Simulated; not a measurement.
## N on Ni(100): change of the work function

Aim: the work function of Ni(100) at several coverages of N (hollow site), and the dipole that each adsorbate carries.

Main program and level: unnamed code; plane-wave DFT, PBE, built-in PAW.

## Step 1: Set-up

The cell holds 4 atoms: 4 Ni. Cell: a = 2.489 Å, b = 2.489 Å, c = 23.280 Å, α = 90.0°, β = 90.0°, γ = 90.0°. Vacuum lies along c.

## Step 2: The clean slab

The bare slab comes first, as the zero from which every change is counted. The two lowest layers are held at bulk places and the upper ones relax. The dipole correction removes the false field that a one-sided slab makes across the periodic vacuum, so each face gets a flat vacuum level of its own.

File input.yaml:

```yaml
crystal:
  lattice:
    - [2.4890158698, 0.0, 0.0]
    - [0.0, 2.4890158698, 0.0]
    - [0.0, 0.0, 23.28]
  atoms:
    - { symbol: Ni, position: [0.5, 0.5, 0.3865979381], spin: 0.7 }
    - { symbol: Ni, position: [0.0, 0.0, 0.4621993127], spin: 0.7 }
    - { symbol: Ni, position: [0.5, 0.5, 0.5378006873], spin: 0.7 }
    - { symbol: Ni, position: [0.0, 0.0, 0.6134020619], spin: 0.7 }
magnetization:
  spin_polarized: true
kpoints:
  mp_grid: { grid: [12, 12, 1] }
hamiltonian:
  xc: pbe
scf:
  occupations: { method: fermi_dirac, width: 0.1 }
  convergence: { dr2_threshold: 1.0e-08 }
efield:
  axis: 3
  dipole_correction: true
  ramp_position: 0.97
  ramp_width: 0.06
relax:
  f_tol: 0.02
  max_steps: 60
  constraints: [{ sites: [0, 1] }]
output:
  write_potential: true
  write_density: true
  volumetric_format: npy
```

Run with:

```bash
$ dft run input.yaml --threads 4 --pin off --max-ram 12288MiB --backend cpu --events-out ev --progress --plain --runs-dir out
```

Numbers of over 12 decimals in the logs are rounded to 6 here.

The log of the run:

```text
Engine: dft, aarch64-unknown-linux-gnu
Pseudopotentials: kind: paw
Pseudopotential: Ni, paw, valence charge 18, recommended cutoff 420 eV (normal), Ni.paw
Functional definition: PBE
  parameter kappa = 0.804
  parameter beta = 0.066725
  exchange = pbe_x(kappa = kappa, mu = beta*pi^2/3)
  correlation = pbe_c(beta = beta)
Crystal: 4 atoms, lattice volume = 144.224 Å³
Basis set: ecut = 420 eV, 2797 PW (Γ), exchange–correlation on 36×36×320 points (8 copies of the dense FFT grid, shifted against one another)
Bands: 45, of which v1, the nominal top of the filled ones, is band 36 counted from 1 (35 counted from 0)
Symmetry: 8 space group operations
k-points: 28 of 144
Non-local potential: Ni, projectors of the file, l = 0: 3, l = 1: 2, l = 2: 3, l = 3: 1
PAW form: soft (Blöchl's): semilocal exchange-correlation on the pseudo side does not see the compensation charge
PAW one-centre angular grid: Ni, 590 points (default); XC on 64 Gauss nodes
Initial density: superposition of atomic densities (neutral atoms: chi_scale 0, normalization atom)
Starting moments: Σ|m| = 2.8 μB on 4 of 4 sites
Initial wavefunctions: pseudopotential atomic-orbital guess
Functional: x = pbe(κ = 0.804, μ = 0.219515), c = pbe(β = 0.066725)
SCF iter   1: F=—  HF=-23353.273584 eV  |F-HF|=—  |Δ(HF+E_count)|=         —  Δρ=2.27e-2 (↑1.48e-2 ↓2.27e-2)  dr2=3.71e0  dr2_m=2.44e-1  M=2.982 μB ∫|m|=3.119 μB  β_m=1.00  ethr=3.10e-3  p=-0.000 e·Å  D=-6.64e-14 V/Å  ΔV_dip=0.00 eV  dr2_dipole=1.59e-8  V_vac-E_F(+/−)=7.12/7.12 eV  ⟨swp⟩=12.1  Hψ=13190  notcnv=0  defer=20
Mixer restart at iter 1: flushing history
efield: sawtooth ramp at fractional position 0.9700 (set: `efield.ramp_position`, or a place that a band, a saddle search or an elastic batch's reference lends), width 0.0600; the density the first Hamiltonian is built on has a dipole p = -0.000 e·Å; the dipole correction subtracts the counter field D = -6.64e-14 V/Å, which shifts the + side's vacuum level by +0.00 eV against the − side's; the planar-averaged density in the ramp window peaks in size at 2.1e-5 e/Å³
preconditioner: auto → LDOS  [metal: Δε(μ)=0.011 eV  Ē_g=6.947 eV  σ=0.100 eV  W_gap=0.03  n_scr=18 (ndim 8)  ℏωp=19.6 eV  f_vac=0.627  D(μ)=8.52/eV (n_scr^D=84)]
spin=Collinear: LDOS preconditioning applied to the charge; magnetization (m = ρ↑ − ρ↓) channel mixes plain (no charge-response kernel on spin).
SCF iter   2: F=—  HF=-23353.965802 eV  |F-HF|=—  |Δ(HF+E_count)|=   6.92e-1  Δρ=1.21e-2 (↑1.21e-2 ↓9.33e-3)  dr2=7.32e-1  dr2_m=5.55e-3  M=2.942 μB ∫|m|=3.205 μB  β_m=0.33  ethr=3.10e-3  p=-0.000 e·Å  D=-5.03e-4 V/Å  ΔV_dip=0.01 eV  dr2_dipole=3.44e-4  V_vac-E_F(+/−)=6.25/6.24 eV  ⟨swp⟩=2.6  Hψ=4391  notcnv=0  defer=71
density mixer auto → msr1: a metal under ldos (density of states about μ 3.98 of a free-electron gas's, 18 screened modes)
SCF iter   3: F=—  HF=-23355.551918 eV  |F-HF|=—  |Δ(HF+E_count)|=    1.59e0  Δρ=4.88e-3 (↑4.88e-3 ↓4.71e-3)  dr2=1.34e-1  dr2_m=2.77e-3  M=2.939 μB ∫|m|=3.247 μB  β_m=0.46  ethr=1.02e-3  p=0.000 e·Å  D=3.79e-5 V/Å  ΔV_dip=-0.00 eV  dr2_dipole=3.40e-4  V_vac-E_F(+/−)=5.73/5.73 eV  ⟨swp⟩=3.0  Hψ=4152  notcnv=0  defer=71
SCF iter   4: F=—  HF=-23356.854318 eV  |F-HF|=—  |Δ(HF+E_count)|=         —  Δρ=5.23e-3 (↑4.55e-3 ↓5.23e-3)  dr2=8.94e-2  dr2_m=2.31e-3  M=2.908 μB ∫|m|=3.268 μB  β_m=0.46  ethr=1.86e-4  p=0.000 e·Å  D=3.25e-4 V/Å  ΔV_dip=-0.01 eV  dr2_dipole=2.72e-4  V_vac-E_F(+/−)=5.25/5.26 eV  ⟨swp⟩=3.1  Hψ=4802  notcnv=0  defer=73
SCF iter   5: F=—  HF=-23357.159715 eV  |F-HF|=—  |Δ(HF+E_count)|=   3.05e-1  Δρ=4.07e-3 (↑1.37e-3 ↓4.07e-3)  dr2=2.79e-2  dr2_m=4.11e-3  M=2.834 μB ∫|m|=3.203 μB  β_m=0.73  ethr=1.24e-4  p=0.000 e·Å  D=4.54e-4 V/Å  ΔV_dip=-0.01 eV  dr2_dipole=8.32e-6  V_vac-E_F(+/−)=5.09/5.10 eV  ⟨swp⟩=2.2  Hψ=4058  notcnv=0  defer=82
SCF iter   6: F=—  HF=-23357.242206 eV  |F-HF|=—  |Δ(HF+E_count)|=   8.25e-2  Δρ=3.24e-3 (↑1.11e-3 ↓3.24e-3)  dr2=1.63e-2  dr2_m=1.92e-3  M=2.757 μB ∫|m|=3.129 μB  β_m=0.87  ethr=3.88e-5  p=0.000 e·Å  D=5.28e-6 V/Å  ΔV_dip=-0.00 eV  dr2_dipole=5.76e-6  V_vac-E_F(+/−)=4.96/4.96 eV  ⟨swp⟩=2.1  Hψ=4145  notcnv=0  defer=90
SCF iter   7: F=—  HF=-23357.242451 eV  |F-HF|=—  |Δ(HF+E_count)|=   2.45e-4  Δρ=1.82e-3 (↑1.56e-3 ↓1.82e-3)  dr2=9.87e-3  dr2_m=8.37e-5  M=2.755 μB ∫|m|=3.127 μB  β_m=0.66  ethr=2.26e-5  p=0.000 e·Å  D=3.27e-4 V/Å  ΔV_dip=-0.01 eV  dr2_dipole=7.54e-5  V_vac-E_F(+/−)=4.88/4.89 eV  ⟨swp⟩=2.4  Hψ=4725  notcnv=0  defer=98
SCF iter   8: F=—  HF=-23357.240247 eV  |F-HF|=—  |Δ(HF+E_count)|=   2.20e-3  Δρ=2.55e-4 (↑1.49e-4 ↓2.55e-4)  dr2=1.70e-4  dr2_m=2.56e-5  M=2.755 μB ∫|m|=3.126 μB  β_m=0.74  ethr=1.37e-5  p=-0.000 e·Å  D=-1.23e-5 V/Å  ΔV_dip=0.00 eV  dr2_dipole=2.02e-6  V_vac-E_F(+/−)=4.91/4.91 eV  ⟨swp⟩=2.0  Hψ=3863  notcnv=0  defer=95
SCF iter   9: F=—  HF=-23357.240285 eV  |F-HF|=—  |Δ(HF+E_count)|=   3.76e-5  Δρ=2.28e-4 (↑1.75e-4 ↓2.28e-4)  dr2=8.95e-5  dr2_m=2.42e-5  M=2.752 μB ∫|m|=3.123 μB  β_m=0.72  ethr=2.35e-7  p=0.000 e·Å  D=1.30e-4 V/Å  ΔV_dip=-0.00 eV  dr2_dipole=5.69e-6  V_vac-E_F(+/−)=4.89/4.89 eV  ⟨swp⟩=3.1  Hψ=5271  notcnv=0  defer=95
SCF iter  10: F=—  HF=-23357.240274 eV  |F-HF|=—  |Δ(HF+E_count)|=   1.09e-5  Δρ=1.36e-4 (↑1.03e-4 ↓1.36e-4)  dr2=4.25e-5  dr2_m=4.06e-6  M=2.751 μB ∫|m|=3.123 μB  β_m=0.67  ethr=1.24e-7  p=-0.000 e·Å  D=-5.54e-5 V/Å  ΔV_dip=0.00 eV  dr2_dipole=1.87e-7  V_vac-E_F(+/−)=4.88/4.88 eV  ⟨swp⟩=2.4  Hψ=4528  notcnv=0  defer=95
SCF iter  11: F=—  HF=-23357.240265 eV  |F-HF|=—  |Δ(HF+E_count)|=   9.06e-6  Δρ=4.36e-5 (↑3.22e-5 ↓4.36e-5)  dr2=6.02e-6  dr2_m=2.16e-7  M=2.751 μB ∫|m|=3.123 μB  β_m=0.74  ethr=5.90e-8  p=-0.000 e·Å  D=-1.22e-5 V/Å  ΔV_dip=0.00 eV  dr2_dipole=2.13e-7  V_vac-E_F(+/−)=4.88/4.88 eV  ⟨swp⟩=2.1  Hψ=3389  notcnv=0  defer=95
SCF iter  12: F=—  HF=-23357.240265 eV  |F-HF|=—  |Δ(HF+E_count)|=   8.11e-7  Δρ=7.83e-6 (↑5.13e-6 ↓7.83e-6)  dr2=2.13e-7  dr2_m=3.28e-8  M=2.751 μB ∫|m|=3.123 μB  β_m=0.71  ethr=8.36e-9  p=-0.000 e·Å  D=-6.07e-7 V/Å  ΔV_dip=0.00 eV  dr2_dipole=4.93e-9  V_vac-E_F(+/−)=4.88/4.88 eV  ⟨swp⟩=2.5  Hψ=4576  notcnv=0  defer=95
SCF iter  13: F=—  HF=-23357.240266 eV  |F-HF|=—  |Δ(HF+E_count)|=   2.53e-7  Δρ=4.72e-6 (↑3.25e-6 ↓4.72e-6)  dr2=1.06e-8  dr2_m=1.72e-8  M=2.751 μB ∫|m|=3.123 μB  β_m=0.85  ethr=2.96e-10  p=-0.000 e·Å  D=-1.92e-7 V/Å  ΔV_dip=0.00 eV  dr2_dipole=6.69e-11  V_vac-E_F(+/−)=4.88/4.88 eV  ⟨swp⟩=2.6  Hψ=4081  notcnv=0  defer=95
[...]
spin=Collinear: LDOS preconditioning applied to the charge; magnetization (m = ρ↑ − ρ↓) channel mixes plain (no charge-response kernel on spin).
SCF iter   2: F=—  HF=-23357.251606 eV  |F-HF|=—  |Δ(HF+E_count)|=   2.08e-3  Δρ=4.93e-4 (↑4.93e-4 ↓4.31e-4)  dr2=2.42e-3  dr2_m=1.26e-5  M=2.753 μB ∫|m|=3.125 μB  β_m=0.33  ethr=1.74e-5  p=0.001 e·Å  D=8.92e-4 V/Å  ΔV_dip=-0.02 eV  dr2_dipole=6.01e-4  V_vac-E_F(+/−)=4.85/4.87 eV  ⟨swp⟩=2.0  Hψ=4020  notcnv=0  defer=97
density mixer auto → msr1: a metal under ldos (density of states about μ 3.61 of a free-electron gas's, 18 screened modes)
SCF iter   3: F=—  HF=-23357.251435 eV  |F-HF|=—  |Δ(HF+E_count)|=   1.70e-4  Δρ=4.88e-4 (↑4.88e-4 ↓2.49e-4)  dr2=7.45e-4  dr2_m=9.23e-5  M=2.753 μB ∫|m|=3.125 μB  β_m=0.45  ethr=3.36e-6  p=0.001 e·Å  D=1.05e-3 V/Å  ΔV_dip=-0.02 eV  dr2_dipole=1.32e-4  V_vac-E_F(+/−)=4.85/4.87 eV  ⟨swp⟩=1.7  Hψ=2899  notcnv=0  defer=97
SCF iter   4: F=—  HF=-23357.251505 eV  |F-HF|=—  |Δ(HF+E_count)|=   7.03e-5  Δρ=2.40e-4 (↑2.32e-4 ↓2.40e-4)  dr2=9.17e-5  dr2_m=6.34e-5  M=2.751 μB ∫|m|=3.123 μB  β_m=0.53  ethr=1.03e-6  p=0.000 e·Å  D=5.67e-4 V/Å  ΔV_dip=-0.01 eV  dr2_dipole=1.16e-5  V_vac-E_F(+/−)=4.86/4.88 eV  ⟨swp⟩=1.7  Hψ=3009  notcnv=0  defer=97
SCF iter   5: F=—  HF=-23357.251553 eV  |F-HF|=—  |Δ(HF+E_count)|=   4.73e-5  Δρ=1.13e-4 (↑1.13e-4 ↓1.13e-4)  dr2=1.01e-5  dr2_m=1.59e-5  M=2.750 μB ∫|m|=3.121 μB  β_m=0.77  ethr=1.27e-7  p=0.000 e·Å  D=2.75e-4 V/Å  ΔV_dip=-0.01 eV  dr2_dipole=3.83e-6  V_vac-E_F(+/−)=4.88/4.88 eV  ⟨swp⟩=2.0  Hψ=4028  notcnv=0  defer=97
SCF iter   6: F=—  HF=-23357.251569 eV  |F-HF|=—  |Δ(HF+E_count)|=   1.68e-5  Δρ=7.85e-5 (↑5.67e-5 ↓7.85e-5)  dr2=3.06e-5  dr2_m=6.48e-7  M=2.749 μB ∫|m|=3.121 μB  β_m=0.66  ethr=1.40e-8  p=0.000 e·Å  D=1.79e-5 V/Å  ΔV_dip=-0.00 eV  dr2_dipole=5.26e-6  V_vac-E_F(+/−)=4.88/4.88 eV  ⟨swp⟩=2.9  Hψ=5168  notcnv=0  defer=97
SCF iter   7: F=—  HF=-23357.251567 eV  |F-HF|=—  |Δ(HF+E_count)|=   2.72e-6  Δρ=2.43e-5 (↑2.43e-5 ↓2.06e-5)  dr2=3.46e-6  dr2_m=1.90e-7  M=2.749 μB ∫|m|=3.120 μB  β_m=0.58  ethr=1.40e-8  p=0.000 e·Å  D=3.63e-5 V/Å  ΔV_dip=-0.00 eV  dr2_dipole=8.58e-7  V_vac-E_F(+/−)=4.88/4.88 eV  ⟨swp⟩=2.1  Hψ=4407  notcnv=0  defer=97
SCF iter   8: F=—  HF=-23357.251567 eV  |F-HF|=—  |Δ(HF+E_count)|=   1.71e-7  Δρ=1.64e-5 (↑7.45e-6 ↓1.64e-5)  dr2=4.31e-7  dr2_m=7.83e-8  M=2.749 μB ∫|m|=3.120 μB  β_m=0.56  ethr=4.80e-9  p=0.000 e·Å  D=4.07e-5 V/Å  ΔV_dip=-0.00 eV  dr2_dipole=1.86e-8  V_vac-E_F(+/−)=4.88/4.88 eV  ⟨swp⟩=2.3  Hψ=3810  notcnv=0  defer=97
SCF iter   9: F=—  HF=-23357.251567 eV  |F-HF|=—  |Δ(HF+E_count)|=   2.09e-7  Δρ=6.24e-6 (↑6.24e-6 ↓6.00e-6)  dr2=8.28e-8  dr2_m=2.06e-8  M=2.748 μB ∫|m|=3.120 μB  β_m=0.54  ethr=5.99e-10  p=0.000 e·Å  D=3.78e-5 V/Å  ΔV_dip=-0.00 eV  dr2_dipole=2.72e-9  V_vac-E_F(+/−)=4.88/4.88 eV  ⟨swp⟩=2.8  Hψ=4699  notcnv=0  defer=97
SCF iter  10: F=—  HF=-23357.251567 eV  |F-HF|=—  |Δ(HF+E_count)|=   6.34e-9  Δρ=4.09e-6 (↑1.47e-6 ↓4.09e-6)  dr2=1.12e-8  dr2_m=8.04e-9  M=2.748 μB ∫|m|=3.120 μB  β_m=0.58  ethr=1.15e-10  p=0.000 e·Å  D=4.37e-5 V/Å  ΔV_dip=-0.00 eV  dr2_dipole=1.51e-10  V_vac-E_F(+/−)=4.88/4.88 eV  ⟨swp⟩=2.6  Hψ=4378  notcnv=0  defer=97
SCF iter  11: F=—  HF=-23357.251567 eV  |F-HF|=—  |Δ(HF+E_count)|=   2.99e-8  Δρ=1.39e-6 (↑1.36e-6 ↓1.39e-6)  dr2=4.68e-9  dr2_m=1.47e-9  M=2.748 μB ∫|m|=3.120 μB  β_m=0.55  ethr=1.56e-11  p=0.000 e·Å  D=4.29e-5 V/Å  ΔV_dip=-0.00 eV  dr2_dipole=9.23e-10  V_vac-E_F(+/−)=4.88/4.88 eV  ⟨swp⟩=2.4  Hψ=4299  notcnv=0  defer=97
SCF iter  12: F=-23357.251567 eV  HF=-23357.251567 eV  |F-HF|=5.46e-10  |Δ(HF+E_count)|=  4.22e-10  Δρ=7.51e-7 (↑2.52e-7 ↓7.51e-7)  dr2=3.17e-9  dr2_m=1.71e-10  M=2.748 μB ∫|m|=3.120 μB  ethr=6.50e-12  p=0.000 e·Å  D=4.46e-5 V/Å  ΔV_dip=-0.00 eV  dr2_dipole=5.60e-10  V_vac-E_F(+/−)=4.88/4.88 eV  ⟨swp⟩=6.8  Hψ=16903  notcnv=0
SCF 3 converged in 12 iterations: F = -23357.251567 eV  dr2 = 3.17e-9
  greatest PAW one-centre occupation: 1.001 electrons in one spin orbital (limit 2), on the Ni atom at site 3 (counted from 0), in its partial waves of l = 1
relax step   3: F+E_penalty+E_count = -23357.25156682 eV  Δ(F+E_penalty+E_count) = -4.782e-3 eV  max|allowed force component| = 1.641e-2 eV/Å  Δτ_max = 0.0268 Å  (12 SCF iters, accepted)
NSCF: frozen V_eff on 28 k-points
the band table was solved once a step of the walk had ended and its energy, with any forces and stress, was formed, with the checks that follow a solve (14613 applications of the Hamiltonian). They found nothing against the state; the energy, forces and stress were not computed again (output.eigenvalues in the input reference)
WARN: The output density's exchange-correlation potential varies sharply where the density is thin. Do not read a vacuum level from v_tot or v_xc, or from such a field of the output density. On a cell that repeats whose density bears no net charge and no dipole along the vacuum's axis use v_es (v_loc + v_h of the components); under efield.dipole_correction with no amplitude use v_es + v_field, which holds any externa [...]
SCF converged after 12 iterations
Magnetization: 2.7484 μB (37.3742 up, 34.6258 down)
Absolute magnetization: 3.1226 μB (∫|ρ↑−ρ↓|, with the PAW one-centre terms)
Spin contamination: 0.0390 ħ² per cell (⟨S²⟩ above its minimum at these occupations)
Per-site moments (μB) at R_I (Å): [(0.762882, 1.026719), (0.693008, 1.026719), (0.696430, 1.007501), (0.757957, 1.007501)]
Free energy (F): -23357.251567 eV
Harris-Foulkes:  -23357.251567 eV  (|F-HF|=5.46e-10)
Internal energy: -23357.011351 eV  (E = F + TS)
E sigma→0 (E₀):  -23357.131459 eV
Entropy (-TS):   -0.240216 eV (-60.054 meV/atom)
Fermi energy:    2.140071 eV
Dipole field:    D = 0.000007 V/Å  (p = 0.000006 e·Å, saw-weighted, corrected)
Work function:   Φ+ = 4.8828 eV   Φ− = 4.8830 eV
Levels:          The Fermi level and band energies are counted from a zero that moves with the ramp; work functions are not
--- Per-component energies (eV) ---
  E_band       = -2276.906321
  E_kinetic    = 1125.839521
  E_local      = -160320.726058  (includes V_loc(G=0)·N_el)
  E_nonlocal   = 2550.732742
  E_hartree    = 78456.156364
  E_xc         = -335.347096
  E_vxc        = -432.080370  (∫ρ·V_xc dr)
  E_paw        = -6525.524441  (= ΣΔE_a)
  E_vpaw       = -2112.983663  (= ΣTr[D̂ρ^β])
  E_aug_tail   = 0.002110  (compensation charges beyond the density's cutoff)
  E_efield     = 0.000000  (sawtooth field / dipole correction)
  E_vefield    = 0.000003  (∫n·V_field dr)
  E_ewald      = 61691.855507
  E_smearing   = -0.240216  (= −TS)
  E_closure    = 0.000000  (closes the sum)
  Σ components = -23357.251567   (vs F -23357.251567, Δ=0.00e0)
--- Forces (eV/Å), atoms counted from 1 ---
  atom   1  Ni    -0.00000000     0.00000000     0.33191270
  atom   2  Ni    -0.00000000     0.00000000    -0.32933477
  atom   3  Ni    -0.00000000     0.00000000    -0.01641471
  atom   4  Ni     0.00000000     0.00000000     0.01384867
  max |Σ_I F_I| component: 1.19e-5 eV/Å
--- Band table (eV; the first three rows and the last of 56) ---
  k-point 0 ↑: bands = [... 32 lower, 1.1728, 1.2119, 1.2119, 1.4613, 1.5649, 1.5845, 1.5845, 2.2601, ... 5 higher]
  k-point 1 ↑: bands = [... 32 lower, 0.9720, 1.0134, 1.3137, 1.3535, 1.3948, 1.5289, 1.6083, 2.6289, ... 5 higher]
  k-point 2 ↑: bands = [... 32 lower, 0.8601, 0.8667, 1.2735, 1.3092, 1.4367, 1.5181, 1.6057, 3.3597, ... 5 higher]
  k-point 27 ↓: bands = [... 32 lower, 2.4956, 2.5557, 2.7827, 2.8183, 5.6265, 5.6265, 8.0826, 8.0826, ... 5 higher]
--- Relaxed structure (3 steps of the walk, 3 accepted, 0 SCFs on fresh bases) ---
  F+E_penalty+E_count = -23357.25156682 eV   max|allowed force component| = 1.641e-2 eV/Å
  atoms:
    - { symbol: Ni, position: [0.5, 0.5, 0.386598] }
    - { symbol: Ni, position: [0.0, 0.0, 0.4621993127] }
    - { symbol: Ni, position: [0.5, 0.5, 0.538752] }
    - { symbol: Ni, position: [0, 0.0, 0.611496] }
```

Run time: 44 s. Hardware: 4 threads of Arm Neoverse V1, shared host; peak memory 0.6 GiB.

The steps of the relaxation:

```
step  energy less that of the first step (eV)  largest force component (eV/Å)
   1                                   0.0000                          0.3940
   2                                  -0.0065                          0.2673
   3                                  -0.0113                          0.0164
```

The run keeps the 8 symmetry operations that it works with, so distortions that break them were not tested.

The atoms that moved most (Å):

```
atom     dx     dy      dz  length
 Ni4  0.000  0.000  -0.044   0.044
 Ni3  0.000  0.000   0.022   0.022
```

Numbers from this step:

```yaml
energy_at_zero_smearing: -23357.1315 eV
total_moment: 2.748 μB
site_moments: 0.7629, 0.6930, 0.6964, 0.7580 μB
work_function_upper_face: 4.883 eV
dipole_along_the_normal: 5.64e-6 e·Å
```

Running mean over 1.76 Å of the planar mean; the ramp of the sawtooth is left out. The electron's electrostatic potential energy less the Fermi level by z:

```
z (Å)  electron's electrostatic potential energy less the Fermi level (eV)
    3                                                                 4.88
    4                                                                 4.88
    5                                                                 4.88
    6                                                                 4.84
    7                                                                 4.38
    8                                                                -1.70
    9                                                                -9.86
   10                                                                -10.3
   11                                                                -10.3
   12                                                                -10.2
   13                                                                -10.9
   14                                                                -10.5
   15                                                                -4.60
   16                                                                 3.97
   17                                                                 4.81
   18                                                                 4.88
   19                                                                 4.88
   20                                                                 4.88
```

Site moment by atom:

```
atom  site moment (μB)
 Ni1             0.763
 Ni2             0.693
 Ni3             0.696
 Ni4             0.758
```

The relaxation took 3 steps and lowered the energy by 0.011 eV; the largest force on the free atoms ends at 0.016 eV/Å.

The work function of the upper face is 4.88 eV.

(Continued in part 2 of 5.)

[Logs are printed without paths, hosts, clocks, repeated set-up lines and the standing remarks that a program may print on its own settings, such as how far it seeks lower states.]

[Hosts, paths, dates, database ids (printed as entryN), source tags and the programs' standing remarks are cut or masked in the printed files.]

[Maps of the electrostatic potential energy from the program leave out the sawtooth potential of an applied field or a dipole correction, so their vacuum need not be flat; planar profiles and work functions include it.]
